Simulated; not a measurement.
**Re, diamond: geometry optimisation**

The calculation used DFT, PBE, plane waves (420 eV) with PAW, scalar-relativistic.

k-point mesh 10×10×10, Fermi-Dirac smearing 0.1 eV, no spin polarisation. Cell and atoms relax.

Starting structure:

```xyz
2
Lattice="0.0000 2.7082 2.7082 2.7082 0.0000 2.7082 2.7082 2.7082 0.0000" Properties=species:S:1:pos:R:3 pbc="T T T"
Re    0.6771    0.6771    0.6771
Re    4.7394    4.7394    4.7394
```

Q: What cell does the relaxation end in?

A: Fd-3m with a = 5.652 Å; 22.57 Å³ per atom against 19.86 at the start (13.6 %).

Q: How much energy does the relaxation gain?

A: 224.9 meV per atom.

Path of the relaxation (the plane waves are chosen anew near the end, which can shift the energy a little):

```tsv
step	E − E(final) (meV/atom)	V (Å³/atom)	P (GPa)	max force (eV/Å)
0	224.89	19.864	29.68	0.000
1	5.16	22.913	-2.61	0.000
2	2.23	22.632	-0.49	0.000
3	2.10	22.568	0.01	0.000
4	0.00	22.568	0.04	0.000
```

Cost: the PBE relaxation behind this (2 atoms in its input) took 17 s (wall time) on one thread (processor not recorded). The program was a development build.
